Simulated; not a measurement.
## Nb started on a Ta site and a K vacancy, 3.45 Å apart on the ideal sites in cubic perovskite KTaO3, 39 atoms, charge +1

All numbers come from an electronic-structure code (PAW, plane waves, no spin–orbit coupling) at the single k point (¼, ¼, ¼) without its symmetry partners. The atoms were relaxed with PBEsol in a fixed cell; other functionals are single points on those atoms unless said otherwise. The valence top and gap of the host come from its small cell on a dense mesh, with the band extrema sought between the mesh points, lined up by the mean potential, PBEsol gap 2.13 eV, r²SCAN gap 2.63 eV. The charge correction uses an assumed dielectric constant of 200.

Relaxed structure:

```
K Nb Ta O
1.0
     7.97088    0.00000    0.00000
     0.00000    7.97088    0.00000
     0.00000    0.00000    7.97088
K Nb Ta O
7 1 7 24
Direct
  0.99955 0.99937 0.49895
  0.99953 0.49899 0.99935
  0.99968 0.49885 0.49888
  0.49913 0.99937 0.99935
  0.49903 0.99952 0.49881
  0.49903 0.49885 0.99949
  0.49893 0.49879 0.49876
  0.24223 0.24225 0.24211
  0.24823 0.24816 0.74650
  0.24806 0.74665 0.24796
  0.24759 0.75123 0.75100
  0.74663 0.24809 0.24802
  0.75129 0.24754 0.75109
  0.75110 0.75116 0.24742
  0.75142 0.75139 0.75125
  0.25352 0.25303 0.00076
  0.25093 0.25056 0.50124
  0.25204 0.74862 0.00020
  0.25006 0.75060 0.50036
  0.74894 0.25175 0.00020
  0.75096 0.24968 0.50037
  0.74770 0.74736 0.99958
  0.75013 0.74982 0.49970
  0.00097 0.25308 0.25326
  0.00043 0.25168 0.74869
  0.00040 0.74862 0.25185
  0.99979 0.74736 0.74746
  0.50151 0.25056 0.25069
  0.50060 0.24968 0.75070
  0.50058 0.75062 0.24983
  0.49991 0.74976 0.74993
  0.25348 0.00071 0.25324
  0.25211 0.00011 0.74878
  0.25094 0.50109 0.25068
  0.25008 0.50024 0.75074
  0.74903 0.00013 0.25188
  0.74769 0.99949 0.74750
  0.75098 0.50026 0.24989
  0.75021 0.49957 0.74995
```

Chemical potentials μ are those of reference phases of the elements at zero temperature by the same functional (the usual solids, diamond for C, grey Sn, and the molecules H2, N2, O2, F2, Cl2, Br2 and S8).

```tsv
functional	E(defect) − E(host) − Σ nμ + q·E_VBM (eV)	monopole (eV)	alignment (eV)	formation energy at E_F = VBM (eV)	moment (μB)	wall time, shared host
PBEsol	6.14	0.01	-0.54	5.61	2.0	60 s on 8 threads of Platinum 8259CL (relaxation)
r²SCAN	6.62	0.01	-0.54	6.09	2.0	4.5 min on 8 threads of Platinum 8259CL
```

(1) How does the monopole term follow by hand for this cubic cell?

r²SCAN one-electron levels near the gap (the ten most localised at most), from the host's valence top, not corrected for the charge's images:

```csv
level (eV),spin,filling,atoms sharing it,element of the atom with most weight
-0.27,down,0.73,21.8,spread
-0.25,down,0.27,22.8,spread
-0.17,down,0.00,24.1,spread
```

The charge may sit partly in a band of the host, at the cell's one k point and not at the band edge; then the formation energy is too high and the charge correction doesn't apply as it stands.

PBEsol tends to spread a hole over several anions where a hybrid would trap it on one, and single points on PBEsol atoms lack that distortion.

All elements are taken at their own reference at once; growth conditions shift these energies, within the limits that competing phases set.

The ideal cubic host may itself distort, and that gain is in these energies.

One k point and a cell of this size can leave errors of several tenths of an eV in such numbers.

Answers

(1) q²·α·e²/(4πε₀)/(2εL) with the Madelung constant α = 2.837 and e²/4πε₀ = 14.40 eV·Å: 1 × 2.837 × 14.40 / (2 × 200 × 7.971) = 0.01 eV.
